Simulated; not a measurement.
Theory: DFT PBE, scalar-relativistic, plane waves, PAW. All cells share a 420 eV cutoff and Γ-centred k meshes spaced at most about 0.3 Å⁻¹ (about 0.25 or finer for metals, 2π included). No spin polarisation.

These are static total energies at zero pressure.

Task: Order these relaxed structures of Be2SbP3 by energy, lowest first, with the energy over the lowest of them.
A.

```
CELL_PARAMETERS angstrom
2.52926 -3.89685 0.00000
2.52926 3.89685 0.00000
0.00000 0.00000 4.94477
ATOMIC_POSITIONS crystal
Be 0.30065 0.69935 0.00000
Be 0.69935 0.30065 0.00000
Sb 0.00000 0.00000 0.50000
P 0.65220 0.34780 0.50000
P 0.34780 0.65220 0.50000
P 0.00000 0.00000 0.00000
```

B.

```
CELL_PARAMETERS angstrom
5.57299 0.00000 0.00000
-2.78649 4.82635 0.00000
0.00000 0.00000 3.36110
ATOMIC_POSITIONS crystal
Be 0.33333 0.66667 0.00000
Be 0.66667 0.33333 0.00000
Sb 0.00000 0.00000 0.00000
P 0.50000 0.00000 0.50000
P 0.50000 0.50000 0.50000
P 0.00000 0.50000 0.50000
```

Result: B (0 meV/atom), A (37 meV/atom). Forms: B P6/mmm; A Cmmm. A holds P–P pairs (shortest 2.37 Å); in B the shortest P–P distance is 2.79 Å. Both come from invented guesses. Shaken at random and relaxed again, A falls into a cell with space group P1 (No. 1), 0.55 eV/atom lower and the lowest form computed, so it is a saddle point or a shallow minimum. Even the lowest of the cells shown lies +0.45 eV/atom against the elements.

Spin–orbit coupling, which can matter for Sb, is left out. Cells without such a test can be saddle points. Some candidate types were left out of the draw beforehand, so a known form may be missing.
